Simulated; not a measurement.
A single layer of Sc$_{2}$NF$_{2}$ after relaxation (a trial structure of the M2XT2 hcp type):

```
Sc N F
1.0
     3.10984    0.00000    0.00000
    -1.55492    2.69320    0.00000
     0.00000    0.00000   34.00000
Sc N F
2 1 2
Cartesian
  0.0000 1.7955 18.2744
  1.5549 0.8977 15.7256
  0.0000 0.0000 17.0000
  0.0000 0.0000 19.5636
  0.0000 0.0000 14.4364
```

Computed with an electronic-structure code, DFT PBE+D3(BJ), scalar-relativistic, plane waves, PAW. Cutoff 420 eV; k points 15×15×1 on the computed 5-atom cell (Γ-centred); Gaussian smearing, width 0.10 eV; no spin polarisation. No periodic images along c.

- Band gap on the sampled k points: none (metal)
- Work function: 5.06 eV
- Bader charges (e): Sc1 1.72, Sc2 1.72, N3 -1.88, F4 -0.78, F5 -0.78

Path Γ–M–K–Γ, 16 steps a segment, one row in 2; levels in eV from the Fermi level, bands counted among those of the PAW valence electrons:

```csv
k (1/Å),point,band 18,band 19,band 20,band 21,band 22,band 23
0.000,Γ,-3.46,-3.06,-3.06,1.25,1.94,1.94
0.146,,-3.44,-3.17,-3.07,1.28,1.60,1.99
0.292,,-3.50,-3.35,-3.10,1.01,1.40,2.16
0.437,,-3.87,-3.29,-3.14,0.49,1.52,2.41
0.583,,-4.26,-3.22,-3.18,0.07,1.62,2.52
0.729,,-4.59,-3.20,-3.17,-0.23,1.71,2.74
0.875,,-4.84,-3.22,-3.14,-0.41,1.82,2.97
1.021,,-4.99,-3.23,-3.13,-0.49,1.94,3.15
1.167,M,-5.04,-3.23,-3.13,-0.52,2.00,3.21
1.251,,-5.02,-3.27,-3.13,-0.48,1.95,3.21
1.335,,-4.97,-3.38,-3.13,-0.36,1.85,3.20
1.419,,-4.90,-3.53,-3.13,-0.18,1.71,3.18
1.503,,-4.82,-3.72,-3.12,0.04,1.57,3.16
1.587,,-4.73,-3.91,-3.12,0.28,1.43,3.11
1.672,,-4.63,-4.09,-3.12,0.52,1.29,3.05
1.756,,-4.53,-4.26,-3.13,0.76,1.14,3.04
1.840,K,-4.40,-4.40,-3.13,0.96,0.96,3.09
2.008,,-4.60,-4.13,-3.12,0.56,1.25,2.85
2.177,,-4.66,-3.87,-3.08,0.19,1.39,2.61
2.345,,-4.58,-3.67,-3.04,-0.03,1.46,2.45
2.513,,-4.35,-3.52,-3.03,0.02,1.48,2.41
2.682,,-3.99,-3.42,-3.08,0.34,1.45,2.47
2.850,,-3.57,-3.39,-3.10,0.88,1.38,2.26
3.018,,-3.44,-3.21,-3.07,1.29,1.51,2.01
3.187,Γ,-3.46,-3.06,-3.06,1.25,1.94,1.94
```

Spin polarisation was left out, and a magnetic state may lie lower.

Time and hardware: the PBE+D3(BJ) single point behind this (5 atoms in its input) needed 2.4 min (wall time) on one thread (processor not recorded). The program was a development build.
